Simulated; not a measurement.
# Na started in the widest void in zincblende ZnS, 65 atoms, charge −1

The calculation used DFT, PBEsol, PAW, plane waves.

Command:

```sh
dft run in.yaml --threads 8 --pin off --max-ram 118750MiB --runs-dir r --events-out ev --progress --plain --backend cuda --devices 0,
```

The input less its lattice and atoms (starting moments on atoms near the defect: 2 μB in all):

```yaml
crystal:
  symmetry: { detect: false }
kpoints:
  mp_grid: { grid: [1, 1, 1], shift: [0.25, 0.25, 0.25] }
hamiltonian:
  xc: pbesol
total_charge: -1
magnetization:
  spin_polarized: true
scf:
  occupations: { method: fermi_dirac, width: 0.01 }
relax:
  f_tol: 0.03
  max_steps: 80
  escape_saddle: false
  adjacent_minimum: "off"
output:
  forces: true
  eigenvalues: true
  populations: true
  charged_corrections: { epsilon: 8.3 }
```

Start:

```xyz
65
Lattice="10.7125 0.0000 0.0000 0.0000 10.7125 0.0000 0.0000 0.0000 10.7125" Properties=species:S:1:pos:R:3 pbc="T T T"
Zn   10.6866    0.0324   10.7068
Zn    0.0011    0.0132    5.3627
Zn    0.0130    5.3469    0.0264
Zn   10.7061    5.3689    5.3790
Zn    5.3276    0.0048    0.0375
Zn    5.3612    0.0158    5.3445
Zn    5.3389    5.3677   10.6950
Zn    5.3417    5.3659    5.3537
Zn    2.6567    2.6880    0.0124
Zn    2.6793    2.6637    5.3825
Zn    2.6689    8.0537    0.0293
Zn    2.6876    8.0043    5.3275
Zn    8.0522    2.6549   10.7095
Zn    8.0170    2.6596    5.3975
Zn    7.9974    8.0543   10.7091
Zn    8.0767    8.0426    5.3832
Zn    2.6757   10.7083    2.6666
Zn    2.6783   10.6804    8.0189
Zn    2.6618    5.3678    2.6861
Zn    2.6748    5.3661    8.0195
Zn    8.0290    0.0039    2.6798
Zn    8.0157    0.0159    8.0385
Zn    8.0207    5.3551    2.7022
Zn    8.0292    5.3338    8.0512
Zn   10.6641    2.6698    2.7111
Zn    0.0186    2.6771    8.0152
Zn    0.0432    8.0217    2.6824
Zn    0.0009    8.0256    8.0157
Zn    5.3686    2.6936    2.6698
Zn    5.3334    2.6670    8.0311
Zn    5.3681    8.0192    2.6791
Zn    5.3728    8.0925    8.0832
S     1.3094    1.3808    1.3282
S     1.3322    1.3554    6.7172
S     1.3440    6.7007    1.3555
S     1.3616    6.7244    6.7249
S     6.6778    1.3520    1.3251
S     6.6856    1.3177    6.7050
S     6.6466    6.7281    1.3227
S     6.6864    6.7153    6.6952
S     4.0098    4.0161    1.3763
S     4.0229    4.0244    6.6725
S     4.0327    9.3931    1.3055
S     4.0146    9.3688    6.6968
S     9.3254    4.0153    1.3410
S     9.3965    3.9915    6.6819
S     9.3974    9.3487    1.3501
S     9.3742    9.3752    6.7179
S     4.0007    1.3687    3.9852
S     4.0145    1.3329    9.4033
S     4.0397    6.7334    4.0334
S     4.0144    6.7274    9.3337
S     9.3475    1.3557    4.0554
S     9.3965    1.3025    9.3853
S     9.4260    6.6812    4.0290
S     9.3816    6.7186    9.3595
S     1.3360    4.0413    4.0038
S     1.3383    4.0379    9.3535
S     1.3507    9.3695    3.9823
S     1.3379    9.3875    9.3983
S     6.7014    4.0178    3.9869
S     6.7168    4.0327    9.3595
S     6.7015    9.3566    3.9961
S     6.6477    9.3912    9.3736
Na    5.3613    5.3474    8.0534
```

Steps:

```json
{"step": "start", "energy less the first (eV)": "0.000", "largest force component (eV/Å)": "1.272"}
{"step": "1", "energy less the first (eV)": "-0.723", "largest force component (eV/Å)": "0.667"}
{"step": "2", "energy less the first (eV)": "-0.985", "largest force component (eV/Å)": "0.033"}
{"step": "3", "energy less the first (eV)": "-0.985", "largest force component (eV/Å)": "0.033"}
{"step": "4", "energy less the first (eV)": "-0.987", "largest force component (eV/Å)": "0.010"}
```

A structure on the way, about -0.72 eV from the start:

```xyz
65
Lattice="10.7125 0.0000 0.0000 0.0000 10.7125 0.0000 0.0000 0.0000 10.7125" Properties=species:S:1:pos:R:3 pbc="T T T"
Zn   10.6914    0.0275   10.7097
Zn    0.0010    0.0148    5.3520
Zn    0.0109    5.3537    0.0227
Zn   10.6936    5.3663    5.3542
Zn    5.3294    0.0051    0.0366
Zn    5.3621    0.0093    5.3443
Zn    5.3487    5.3688    0.0426
Zn    5.3403    5.3674    5.3094
Zn    2.6553    2.6744    0.0190
Zn    2.6468    2.6302    5.3345
Zn    2.6327    8.0924    0.0550
Zn    2.6778    8.0211    5.3292
Zn    8.0855    2.6323    0.0426
Zn    8.0383    2.6649    5.3750
Zn    8.0216    8.0555    0.0084
Zn    8.0938    8.0808    5.3411
Zn    2.6676   10.7120    2.6819
Zn    2.6736   10.6850    8.0262
Zn    2.6550    5.3524    2.6777
Zn    2.6204    5.3708    8.0234
Zn    8.0367    0.0006    2.6794
Zn    8.0312    0.0168    8.0315
Zn    8.0357    5.3466    2.7006
Zn    8.0752    5.3407    8.0588
Zn   10.6902    2.6694    2.7022
Zn    0.0168    2.6762    8.0171
Zn    0.0234    8.0408    2.6784
Zn   10.7070    8.0339    8.0237
Zn    5.3657    2.6864    2.6729
Zn    5.3356    2.6249    8.0318
Zn    5.3714    8.0280    2.6833
Zn    5.3639    8.1196    8.0733
S     1.3160    1.3555    1.3404
S     1.3333    1.3367    6.7084
S     1.3353    6.7004    1.3549
S     1.3288    6.7235    6.6917
S     6.6857    1.3365    1.3399
S     6.7006    1.3241    6.6870
S     6.6890    6.7206    1.3477
S     6.7260    6.7410    6.6592
S     4.0049    4.0095    1.3632
S     3.9806    3.9913    6.6437
S     4.0229    9.3934    1.3415
S     4.0058    9.3831    6.6831
S     9.3638    4.0219    1.3494
S     9.3926    4.0009    6.6845
S     9.3867    9.3705    1.3458
S     9.3855    9.3883    6.7056
S     4.0166    1.3441    3.9926
S     4.0011    1.3289    9.3986
S     4.0115    6.7241    4.0065
S     3.9728    6.7506    9.3895
S     9.3633    1.3454    4.0291
S     9.3905    1.3196    9.3737
S     9.4006    6.6966    4.0110
S     9.3868    6.7184    9.3805
S     1.3299    4.0327    4.0102
S     1.3295    4.0211    9.3749
S     1.3383    9.3780    4.0008
S     1.3227    9.3914    9.3845
S     6.7049    4.0109    3.9990
S     6.7456    3.9891    9.4047
S     6.6985    9.3756    3.9987
S     6.6831    9.4022    9.3856
Na    5.3573    5.3498    8.0527
```

End:

```xyz
65
Lattice="10.7125 0.0000 0.0000 0.0000 10.7125 0.0000 0.0000 0.0000 10.7125" Properties=species:S:1:pos:R:3 pbc="T T T"
Zn   10.7113    0.0054    0.0112
Zn   10.7122    0.0076    5.3529
Zn   10.7112    5.3624    0.0203
Zn   10.7121    5.3628    5.3448
Zn    5.3561    0.0064    0.0208
Zn    5.3546    0.0065    5.3446
Zn    5.3535    5.3600    0.1221
Zn    5.3532    5.3611    5.2350
Zn    2.6696    2.6763    0.0146
Zn    2.6111    2.6180    5.2945
Zn    2.6129    8.1030    0.0684
Zn    2.6690    8.0517    5.3524
Zn    8.0977    2.6192    0.0670
Zn    8.0441    2.6766    5.3525
Zn    8.0404    8.0475    0.0091
Zn    8.0977    8.1053    5.2935
Zn    2.6688    0.0073    2.6837
Zn    2.6622    0.0064    8.0385
Zn    2.6620    5.3624    2.6831
Zn    2.5519    5.3609    8.0361
Zn    8.0409    0.0054    2.6814
Zn    8.0500    0.0064    8.0377
Zn    8.0501    5.3627    2.6806
Zn    8.1498    5.3602    8.0357
Zn    0.0003    2.6762    2.6839
Zn   10.7119    2.6695    8.0382
Zn   10.7110    8.0480    2.6817
Zn   10.7114    8.0576    8.0390
Zn    5.3567    2.6696    2.6832
Zn    5.3531    2.5592    8.0362
Zn    5.3551    8.0572    2.6810
Zn    5.3547    8.1574    8.0363
S     1.3309    1.3382    1.3460
S     1.3227    1.3292    6.6999
S     1.3222    6.6990    1.3559
S     1.3099    6.7234    6.6767
S     6.6930    1.3299    1.3557
S     6.7154    1.3171    6.6763
S     6.7114    6.7191    1.3655
S     6.7587    6.7665    6.6217
S     3.9941    4.0010    1.3685
S     3.9449    3.9523    6.6293
S     4.0128    9.3925    1.3550
S     3.9947    9.4033    6.6780
S     9.3848    4.0196    1.3553
S     9.3969    4.0014    6.6775
S     9.3737    9.3805    1.3444
S     9.3842    9.3909    6.6970
S     4.0162    1.3303    4.0054
S     3.9933    1.3170    9.3995
S     3.9931    6.7238    3.9937
S     3.9401    6.7646    9.4427
S     9.3750    1.3377    4.0147
S     9.3850    1.3291    9.3755
S     9.3847    6.6991    4.0056
S     9.3946    6.7176    9.3942
S     1.3227    4.0231    4.0063
S     1.3106    4.0005    9.3994
S     1.3306    9.3826    4.0147
S     1.3234    9.3908    9.3766
S     6.7167    4.0016    3.9941
S     6.7572    3.9462    9.4432
S     6.6916    9.3918    4.0051
S     6.7114    9.4025    9.3945
Na    5.3533    5.3606    8.0361
```

Self-consistency was reached.

Time: 9.9 s of wall time on one NVIDIA GB300 with 8 processor threads, on a host shared with other runs; peak host memory 2.2 GiB.

Problem. How much energy did the relaxation gain, and which atom moved most?

Solution. 0.99 eV in 4 steps, from a start with small random displacements (neighbours that lie too close to an added atom are first pushed off); atom 7 (Zn) moved 0.14 Å, the median atom 0.04 Å (drift of the whole cell removed).

The moment started at 2 μB and ended at 0.0 μB; no other spin state is shown. The program warned that the state may not be the lowest. The one k point has no symmetry partners, which can distort the end along one axis.
